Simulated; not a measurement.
An ordered 4-atom cell of SrHfN2 on the rocksalt lattice (R-3m), relaxed with r2SCAN in a PAW code. Space group R-3m (No. 166), trigonal; a = 3.341 Å, c = 17.711 Å in the conventional setting, 14.27 Å³ an atom. Sr has 6 N at 2.63 Å; Hf has 6 N at 2.26 Å; N has 3 Hf at 2.26 Å and 3 Sr at 2.63 Å.

The axes x, y and z are those of this cell:
```
Sr Hf N
1.0
     1.67060    0.96452    5.90375
    -1.67060    0.96452    5.90375
     0.00000   -1.92904    5.90375
Sr Hf N
1 1 2
Direct
  0.00000 0.00000 0.00000
  0.50000 0.50000 0.50000
  0.23280 0.23280 0.23280
  0.76720 0.76720 0.76720
```

Unstrained: With r2SCAN the valence top lies at Γ and the conduction bottom at F, 0.632 eV higher; the smallest vertical gap, at F, is 1.232 eV. With HSE06 the valence top lies at Γ and the conduction bottom at F, 1.187 eV higher; the smallest vertical gap, at F, is 1.850 eV. Meshes: r2SCAN 8×8×8, HSE06 6×6×6. Strains are changes of length per length. After each strain the atoms were relaxed again with r2SCAN within the symmetry that the strain leaves, so tilts or polar shifts that break it weren't tested; points keep the names that they have in the unstrained zone. Simulation only: spin-unpolarised, and no claim that this is the phase found in nature.

(1) Apply epitaxial -0.86 % in the xy plane, free normal strain +0.34 %. How far does the gap move, against the unstrained cell?

(2) Apply biaxial -2.54 % in x and y, z held. How far does the gap move, against the unstrained cell?

Answers

(1) r2SCAN: the gap goes from 0.632 to 0.571 eV (-0.061 eV); with r2SCAN the top three valence levels at Γ, grouped 2+1 from the top over 198 meV, become 2+1 over 248 meV. HSE06: the gap goes from 1.187 to 1.127 eV (-0.060 eV). The r2SCAN energy rises by 2.6 meV an atom.

(2) r2SCAN: the gap goes from 0.632 to 0.455 eV (-0.177 eV); with r2SCAN the top three valence levels at Γ, grouped 2+1 from the top over 198 meV, become 2+1 over 299 meV. The r2SCAN energy rises by 25.7 meV an atom.

No spin-orbit coupling is included; it can move band edges with weight on the heavy atoms by tenths of an eV.

The splittings at Γ are without spin-orbit coupling, which regroups them where it is of like size or larger.

Wall times with 4 atoms in the input: r2SCAN single point (3 runs), 5.5 to 9.6 s each; HSE06 single point (2 runs), 1.7 to 4.1 min each. They ran on 4 threads of Intel Xeon at 2.5 GHz (Skylake/Cascade Lake), where recorded. Launch command of the longest: `dft run input.yaml --threads 4 --pin off --max-ram 4608MiB --backend cpu --events-out ev --progress --plain --runs-dir out`. Each time covers all that its run computed. Some hosts were shared, so the times are rough. The program was a development build.
